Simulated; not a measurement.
Input

```yaml
crystal:
  lattice:
    - [2.9897327174, 0.0, 0.0]
    - [-1.4948663587, 2.5891844838, 0.0]
    - [0.0, 0.0, 5.9612827764]
  atoms:
    - { symbol: Cd, position: [0.3333333333, 0.6666666667, 0.25] }
    - { symbol: Cd, position: [0.6666666667, 0.3333333333, 0.75] }
hamiltonian:
  xc: r2scan
  pseudopotentials:
    kind: paw
    paw:
      Cd: "pseudopotentials/Cd.paw"
basis:
  ecutwfc: 500
  fft_grid_basis: typed
kpoints:
  mp_grid: { grid: [20, 20, 9], shift: [0, 0, 0] }
magnetization:
  spin_polarized: false
scf:
  occupations: { method: fermi_dirac, width: 0.1 }
output:
  stress: true
```

Terminal output

```
Engine: dft, x86_64-unknown-linux-gnu
Pseudopotentials: kind: paw
Pseudopotential: Cd, paw, valence charge 20, recommended cutoff 500 eV (meta_gga) 
Functional definition: r2SCAN
  parameter k0 = 0.174
  parameter k1 = 0.065
  parameter a1 = 4.9479
  exchange = r2scan_x(k0 = k0, k1 = k1, a1 = a1)
  correlation = r2scan_c
Crystal: 2 atoms, lattice volume = 46.146 Å³
Basis set: ecut = 500 eV, 1221 PW (Γ), exchange–correlation on 96×96×180 points (64 copies of the dense FFT grid, shifted against one another)
Bands: 24, of which v1, the nominal top of the filled ones, is band 20 counted from 1 (19 counted from 0)
Symmetry: 24 space group operations
Space group: P63/mmc (ITA 194), of the structure as read, at distance tolerance 3.6e-5 Å
k-points: 220 of 3600
Non-local potential: Cd, projectors of the file, l = 0: 3, l = 1: 2, l = 2: 2, l = 3: 1
PAW form: soft (Blöchl's): semilocal exchange-correlation on the pseudo side does not see the compensation charge
PAW frozen core: Cd, regenerated for the run's functional (the file was generated under x = pbe(κ = 0.804, μ = 0.2195149727645171), c = pbe(β = 0.06672455060314922))
PAW one-centre angular grid: Cd, 590 points (default); XC on 160 Gauss nodes
Initial density: superposition of atomic densities (neutral atoms: chi_scale 0, normalization atom), corrected by the library's trained network
Initial wavefunctions: pseudopotential atomic-orbital guess
Functional: x = r2scan, c = r2scan; τ floored in thin density (d = 2e-4 eV/Å³)
SCF iter   1: F=—  HF=-16536.351206 eV  |F-HF|=—  |Δ(HF+E_count)|=         —  Δρ=6.10e-3  dr2=9.05e-3  dr2_τ=1.28e-2  ethr=1.77e-3  ⟨swp⟩=5.6  Hψ=20215  notcnv=0
SCF iter   2: F=—  HF=-16536.357113 eV  |F-HF|=—  |Δ(HF+E_count)|=   5.91e-3  Δρ=3.63e-3  dr2=3.32e-3  dr2_τ=5.17e-4  ethr=2.26e-5  ⟨swp⟩=2.0  Hψ=7739  notcnv=0
SCF iter   3: F=—  HF=-16536.357238 eV  |F-HF|=—  |Δ(HF+E_count)|=   1.25e-4  Δρ=5.10e-4  dr2=1.38e-4  dr2_τ=5.59e-6  ethr=8.29e-6  ⟨swp⟩=2.0  Hψ=7933  notcnv=0
SCF iter   4: F=—  HF=-16536.357331 eV  |F-HF|=—  |Δ(HF+E_count)|=   9.23e-5  Δρ=1.88e-4  dr2=2.86e-5  dr2_τ=4.31e-7  ethr=3.44e-7  ⟨swp⟩=3.0  Hψ=8836  notcnv=0
SCF iter   5: F=—  HF=-16536.357336 eV  |F-HF|=—  |Δ(HF+E_count)|=   5.71e-6  Δρ=7.47e-5  dr2=3.36e-6  dr2_τ=5.13e-8  ethr=7.15e-8  ⟨swp⟩=2.0  Hψ=7820  notcnv=0
SCF iter   6: F=—  HF=-16536.357338 eV  |F-HF|=—  |Δ(HF+E_count)|=   2.14e-6  Δρ=4.20e-5  dr2=8.07e-7  dr2_τ=1.33e-8  ethr=8.41e-9  ⟨swp⟩=2.0  Hψ=7911  notcnv=0
SCF iter   7: F=-16536.357339 eV  HF=-16536.357339 eV  |F-HF|=7.79e-8  |Δ(HF+E_count)|=   6.62e-7  Δρ=1.00e-5  dr2=5.99e-8  dr2_τ=1.57e-9  ethr=2.50e-10  ⟨swp⟩=2.7  Hψ=18756  notcnv=0
SCF 1 converged in 7 iterations: F = -16536.357339 eV  dr2 = 5.99e-8
SCF converged after 7 iterations
Free energy (F): -16536.357339 eV
Harris-Foulkes:  -16536.357339 eV  (|F-HF|=7.79e-8)
Internal energy: -16536.342326 eV  (E = F + TS)
E sigma→0 (E₀):  -16536.349833 eV
Entropy (-TS):   -0.015013 eV (-7.507 meV/atom)
Fermi energy:    13.496061 eV
--- Per-component energies (eV) ---
  E_band       = -882.113781
  E_kinetic    = 1010.124296
  E_local      = -6140.836491  (includes V_loc(G=0)·N_el)
  E_nonlocal   = 65.560300
  E_hartree    = 2879.221964
  E_xc         = -337.296246
  E_vxc        = -493.433052  (∫ρ·V_xc dr)
  E_paw        = -8208.836856  (= ΣΔE_a)
  E_vpaw       = -1117.181898  (= ΣTr[D̂ρ^β])
  E_aug_tail   = 0.000012  (compensation charges beyond the density's cutoff)
  E_vtau       = 35.213579  (kinetic-family band-sum trace: ∫τ·v_τ [+ j·A + Jᵃ·Aᵃ] dr)
  E_ewald      = -5803.149764
  E_core_change = -1.129541  (= ΣΔE_core)
  E_smearing   = -0.015013  (= −TS)
  E_closure    = -0.000000  (closes the sum)
  Σ components = -16536.357339   (vs F -16536.357339, Δ=0.00e0)
--- Stress (GPa, compression-positive) ---
       -2.321201       0.000000       0.000000
       -0.000000      -2.321201       0.000000
        0.000000       0.000000      -1.147996
  P = ⅓ Tr σ = -1.9301 GPa (-19.301 kbar)
```

Cost: the r2SCAN equation of state behind this (2 atoms in its input) took 28 s of wall time on one thread (processor not recorded). The program was a development build.
